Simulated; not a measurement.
Method: DFT PBE, scalar-relativistic, plane waves, PAW. All cells share a 420 eV cutoff and Γ-centred k meshes spaced at most about 0.3 Å⁻¹ (about 0.25 or finer for metals, 2π included). No spin polarisation.

Temperature and zero-point effects are left out.

Compare these two cells of Ge3I, each relaxed at this level.

A. Space group R3 (No. 146), trigonal, a = 6.761 Å, c = 24.482 Å. Ge on a site of symmetry 3 is surrounded by 3 Ge at 2.49 Å and 1 I at 3.31 Å; Ge on a site of symmetry 1 is surrounded by 3 Ge at 2.49–2.55 Å and 1 I at 2.99 Å; Ge on a second site of symmetry 3 has 3 Ge at 2.50 Å; Ge on a third site of symmetry 3 has 3 Ge at 2.55 Å, 1 I at 2.62 Å and 1 I at 3.23 Å; I on its first site is surrounded by 1 Ge at 2.62 Å and 1 Ge at 3.31 Å; 1 more site not described.

B. Space group P-3m1 (No. 164), trigonal, a = 3.979 Å, c = 7.530 Å. Ge on a site of symmetry 3m is surrounded by 3 Ge at 2.68 Å and 3 I at 3.31 Å; Ge on a site of symmetry -3m is surrounded by 6 Ge at 2.68 Å and 2 I at 3.76 Å; I has 6 Ge at 3.31 Å, 2 Ge at 3.76 Å and 6 I at 3.98 Å.

Question: Which is lower in energy, and by how much?

Answer: A is lower, by 13 meV/atom. A has space group R3 (No. 146), 40.4 Å³/atom and a gap of 0.40 eV on its mesh; B has space group P-3m1 (No. 164), 25.8 Å³/atom and no gap. Counting Ge atoms around I (those within 1.25 times the shortest such distance or 1.15 times the sum of covalent radii; a plus sign parts nearer from farther groups; the shortest distance is added where it is long for a bond; a slash parts the counts of unlike sites), A has I 1/4 and B has I 6+2 from 3.3 Å. A holds Ge–Ge nets (shortest 2.49 Å); in B the shortest Ge–Ge distance is 2.68 Å, near bonding range too. Even the lower one lies +0.20 eV/atom against the reference forms of the elements (uncorrected), so neither is stable at this level. Both come from invented guesses. The lowest form computed isn't among them: it has space group P-3m1 (No. 164), 30.5 Å³/atom and lies 55 meV/atom below the best shown.

For metals, differences of a few meV/atom aren't resolved. Weakly bound directions are ill-defined at this level, which has no dispersion term (R3), and this can change margins and order among such cells. These runs have no spin–orbit coupling, which can matter for I. Kohn–Sham gaps at this level usually fall short of measured ones. The missing spin–orbit coupling can work the other way here. In P-3m1 an odd number of electrons in the primitive cell allows no gap without spin; a larger cell or a magnetic state could open one. Cells relaxed within their symmetry can be saddle points. Some types were kept out of the candidates beforehand, so the set may lack a known form.
